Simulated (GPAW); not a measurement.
The system is CuS.

```
CELL_PARAMETERS angstrom
0.00000 2.81893 2.81893
2.81893 0.00000 2.81893
2.81893 2.81893 0.00000
ATOMIC_POSITIONS crystal
Cu 0.00000 0.00000 0.00000
S 0.25000 0.25000 0.25000
```

Measurements of this composition are mostly on another form, of space group No. 194.

Program: GPAW 26.7.0. Alike in all runs: task single point; potentials or basis GPAW PAW data sets (gpaw-data 1.2.1), pw; cell as given; k mesh 6 × 6 × 6; cutoff (eV) 600; smearing gaussian 0.05 eV.

**Question.** Order these runs on this cell by their pressure, lowest first.
A. level r2SCAN+U; spin collinear, zero start; U Cu d U = 4 eV; fixed moment (μB) 0.0
B. level PBE+U; spin collinear, ferromagnetic start; U Cu d U = 4 eV; fixed moment (μB) 4.0
C. level PBE+U; spin collinear, zero start; U Cu d U = 5 eV

**Answer.** A (-11.8 GPa), C (-9.6 GPa), B (10.7 GPa).

Caveats: with these Cu and Au data sets, volumes or pressures lay over 1.5 % or 2 GPa off other programs in two to four cells of ten; the total moment is fixed, so each spin has its own Fermi level (some runs); the PAW data sets were made with another functional, which shifts forces and pressure a little (some runs); a cell with one magnetic atom can't hold antiferromagnetic order, which such compounds often take (some runs).

Wall-clock times with 2 atoms in the input: PBE+U single point (2 runs), 17 to 26 s each; r2SCAN+U single point, 62 s. They ran on one thread of Arm Neoverse V2. The times give a sense of scale, and aren't a controlled comparison. The hosts were shared with other jobs.
